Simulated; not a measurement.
# SrO: a single-point run

The task is a single-point run on SrO. The structure is shown as the input types it. The cell is built on a prototype (CsCl type) and needn't be the phase found in nature.

Program: an electronic-structure code. Level of theory: density functional or hybrid calculation with the settings of its input, plane waves (as first typed). These are calculated values, not measurements.

2 further runs of the same task are left out: 1 for a known fault of the program, 1 that didn't finish.

## Step 1: Starting point

It takes space group Pm-3m (No. 221, cubic). Conventional cell: a = 3.103 Å, b = 3.103 Å, c = 3.103 Å, α = 90.00°, β = 90.00°, γ = 90.00°. Sr (site symmetry m-3m) is surrounded by 8 O at 2.69 Å. O (site symmetry m-3m) has 8 Sr at 2.69 Å as nearest neighbours.

Structure file:

```cif
data_structure
_symmetry_space_group_name_H-M 'P 1'
_symmetry_Int_Tables_number 1
_cell_length_a 3.1029
_cell_length_b 3.1029
_cell_length_c 3.1029
_cell_angle_alpha 90.000
_cell_angle_beta 90.000
_cell_angle_gamma 90.000
_cell_volume 29.87
loop_
_atom_site_label
_atom_site_type_symbol
_atom_site_fract_x
_atom_site_fract_y
_atom_site_fract_z
_atom_site_occupancy
Sr1 Sr 0.00000 0.00000 0.00000 1
O1 O 0.50000 0.50000 0.50000 1
```

## Step 2: Input and run

input.yaml

```yaml
crystal:
  lattice:
    - [3.1028650697, 0.0, 0.0]
    - [0.0, 3.1028650697, 0.0]
    - [0.0, 0.0, 3.1028650697]
  atoms:
    - { symbol: Sr, position: [0.0, 0.0, 0.0] }
    - { symbol: O, position: [0.5, 0.5, 0.5] }
kpoints:
  mp_grid: { grid: [1, 1, 1] }
hamiltonian:
  xc: pbe
scf:
  occupations: { method: fixed }
  n_extra_bands: 4
output:
  forces: true
  stress: true
  eigenvalues: true
```

Run with:

```
dft run input.yaml --threads 4 --pin off --max-ram 3686MiB --backend cpu --events-out ev --progress --plain --runs-dir out
```

**Question.** How will this run end, and is anything wrong with its input?

The run converged and reported no error. It gives a pressure of 79 GPa, which is large; a structure far from rest gives such values too, whatever the setting.

The suspect setting: kpoints.mp_grid.grid is [1, 1, 1]. One k-point can't sample the Brillouin zone of so small a cell.

The test: set kpoints.mp_grid.grid to [6, 6, 6].

Run times: of two timed runs behind this (inputs of 2 atoms), the shorter took 1.5 s of wall time and the longer 2 s, on 4 threads (processor not recorded). For example: PBE single point, 2 s. The program was a development build.
